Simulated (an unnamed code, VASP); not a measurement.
# MoSe2: VASP beside the unnamed code

File POSCAR:

```
MoSe2
1.0
    1.6192533149      0.9348763372      6.5331238605
   -1.6192533149      0.9348763372      6.5331238605
    0.0000000000     -1.8697526745      6.5331238605
Mo Se
1 2
Direct
   -0.0000262881     -0.0000262881     -0.0000262881
    0.4189844388      0.4189844388      0.4189844388
    0.2477085162      0.2477085162      0.2477085162
```

The input INCAR.step1:

```
ALGO = Normal ; EDIFF = 1E-4
ENCUT = 520 ; GGA = PE
ISMEAR = 0 ; LASPH = T
LCHARG = F ; LREAL = F
LWAVE = T ; NBANDS = 20
NELM = 100 ; PREC = Accurate
SIGMA = 0.01
```

Contents of INCAR.step2:

```
ALGO = Normal ; EDIFF = 1E-7
ENCUT = 520 ; ISIF = 2
ISMEAR = 0 ; ISTART = 1
LASPH = T ; LCHARG = F
LMIXTAU = T ; LREAL = F
LWAVE = F ; METAGGA = R2SCAN
NBANDS = 20 ; NELM = 100
PREC = Accurate ; SIGMA = 0.01
```

Contents of KPOINTS:

```
k-points
0
Gamma
  10 10 10
```

Input for the unnamed code:

```yaml
crystal:
  lattice:
    - [1.6192533149, 0.9348763372, 6.5331238605]
    - [-1.6192533149, 0.9348763372, 6.5331238605]
    - [0.0, -1.8697526745, 6.5331238605]
  atoms:
    - { symbol: Mo, position: [-2.62881e-05, -2.62881e-05, -2.62881e-05] }
    - { symbol: Se, position: [0.4189844388, 0.4189844388, 0.4189844388] }
    - { symbol: Se, position: [0.2477085162, 0.2477085162, 0.2477085162] }
kpoints:
  mp_grid: { grid: [10, 10, 10] }
  band_path:
    path:
      - [0.0, 0.0, 0.0]
      - [-0.5, -0.5, -0.5]
      - [-0.5, -0.1809128535, -0.8190871465]
      - [-0.1809128535, 0.1809128535, -0.5]
      - [0.0, 0.0, -0.5]
      - [0.0, 0.3404564267, -0.3404564267]
      - [-0.3404564267, 0.0, -0.6595435733]
      - [-0.5, 0.0, -0.5]
      - [-0.1628215681, 0.1628215681, -0.5]
      - [0.0, 0.1875, -0.1875]
    npoints: 1
hamiltonian:
  xc: r2scan
scf:
  occupations: { method: fixed }
  n_extra_bands: 4
output:
  forces: true
  stress: true
  eigenvalues: true
  write_density: true
  write_potential: true
  elf: true
  volumetric_format: npy
```

Change from the starting cell: biaxial_xy strain -2.1%.

Alike in both runs: task single point; functional r2SCAN; k mesh 10 × 10 × 10; no spin polarisation.

|  | VASP | unnamed code |
| --- | --- | --- |
| version | VASP 6.6.1 | unnamed code |
| potentials or method | VASP PAW PBE potentials, release 64 (Mo_sv, Se) | plane waves, PAW |
| plane-wave cutoff (eV) | 520 | 500 |
| occupations | gaussian, width 0.01 eV | fixed |
| valence electrons in the cell | 26 | 46 |

```tsv
	VASP	unnamed code	unnamed code less VASP
gap on the k mesh at the Fermi level (eV)	1.07	1.07	+0.004
pressure (GPa)	5.4	5.1	-0.31
largest component of the traceless stress (GPa)	3.12	3.19	+0.063
rms of the force components (eV/Å)	0.001	0.020	+0.0190
```

Atom by atom the forces differ by 0.019 eV/Å (rms over components). The two sets of potentials don't hold the same shells in valence.

Caveats: the PAW data sets were made with another functional, which shifts forces and pressure a little (VASP). A k mesh can miss the band edges.

Time and hardware:

- unnamed code: 20 s of wall time on 4 threads of an Arm Neoverse V1, started by `dft run input.yaml --threads 4 --pin off --max-ram 3686MiB --backend cpu --events-out ev --progress --plain --runs-dir out`.

Each time is that of a single run on a shared host, so it is rough. A run may also have computed things that aren't shown. The unnamed code was a development build. These times show the scale of the cost.
